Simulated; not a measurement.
Free-standing sheet of ZrIBr (a trial structure of the 1H type), cell area 11.553 Å²:

```yaml
crystal:
  lattice:
    - [3.65247, 0.00000, 0.00000]
    - [-1.82624, 3.16313, 0.00000]
    - [0.00000, 0.00000, 32.00000]
  periodic: [true, true, false]
  atoms:
    - { symbol: Zr, position: [0.00000, 0.00000, 0.50204] }
    - { symbol: Br, position: [0.33333, 0.66667, 0.55800] }
    - { symbol: I, position: [0.33333, 0.66667, 0.43996] }
```

Computed with DFT PBE+D3(BJ), scalar-relativistic, plane waves, PAW. Settings: cutoff 420 eV, Γ-centred mesh 9×9×1 on the computed 3-atom cell, Gaussian smearing of 0.02 eV; no spin polarisation. The sheet is isolated along c (Coulomb cut-off).

In an external field along +c, atoms held, its energy changes by -2.000 meV a cell at +0.2 V/Å and by -12.803 meV at −0.2 V/Å.

Task: What dipole and polarisability along c does the sheet have?

Result: ΔE = −pF − αF²/2. The odd part gives p = −[ΔE(+F) − ΔE(−F)]/(2F) = -0.0270 e·Å a cell (-0.130 D; the two faces differ). The even part gives α = −[ΔE(+F) + ΔE(−F)]/F² = 0.3701 e·Å²/V.

Task: What thickness does that polarisability stand for?

Result: α/(ε0·A) = 0.3701 × 180.95/11.553 = 5.80 Å. For a slab of thickness t and dielectric constant ε this equals t(1 − 1/ε), so it is the thickness over which the sheet would screen the field wholly.

Task: Predict the energy change at +0.35 V/Å.

Result: −p·0.35 − α·0.35²/2 = -13.21 meV; the calculation gives -13.25 meV, so the response is still linear.

Spin-orbit coupling is left out, which matters for the bands of heavy elements.

Cost: 4 timed runs behind this (PBE+D3(BJ) single point; inputs of 3 atoms) needed 18 to 68 s of wall time each, on one thread (processor not recorded). The program was a development build.
